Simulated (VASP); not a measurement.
Input of a VASP 6.6.1 run:

File INCAR:

```
SYSTEM = Cr
PREC = Accurate
ENCUT = 520
EDIFF = 1E-6
ISMEAR = -1
SIGMA = 0.1
LREAL = .FALSE.
LASPH = .TRUE.
NELM = 100
ALGO = Normal
ISIF = 2
LWAVE = .FALSE.
LCHARG = .FALSE.
GGA = RP
NBANDS = 19
```

The input KPOINTS:

```
regular mesh
0
G
  12 12 12
  0 0 0
```

File POSCAR:

```
Cr
1.0
    0.0000000000      2.6441119456      2.6441119456
    2.6441119456      0.0000000000      2.6441119456
    2.6441119456      2.6441119456      0.0000000000
Cr
2
Direct
    0.1250000000      0.1250000000      0.1250000000
    0.8750000000      0.8750000000      0.8750000000
```

Potentials or basis: VASP PAW PBE potentials, release 64 (Cr_pv).

Run with:

```console
$ cat potpaw_PBE.64/Cr_pv/POTCAR > POTCAR
$ mpirun -np 1 vasp_std > vasp.out
```

Estimate the band gap on the k mesh.

none (metal or under the smearing width).

What does it give for the pressure?

-6.2 GPa.

Caveat: the PAW data sets were made with another functional, which shifts forces and pressure a little; the run has no spin polarisation. Spin polarisation is off, so any magnetic state and its effect on volume and gap are missing.

Time and hardware: the RPBE single point behind this (2 atoms in its input) needed 48 s of wall time on one MPI rank of Intel Xeon Platinum 8259CL (Skylake/Cascade Lake). The host was shared with other jobs.
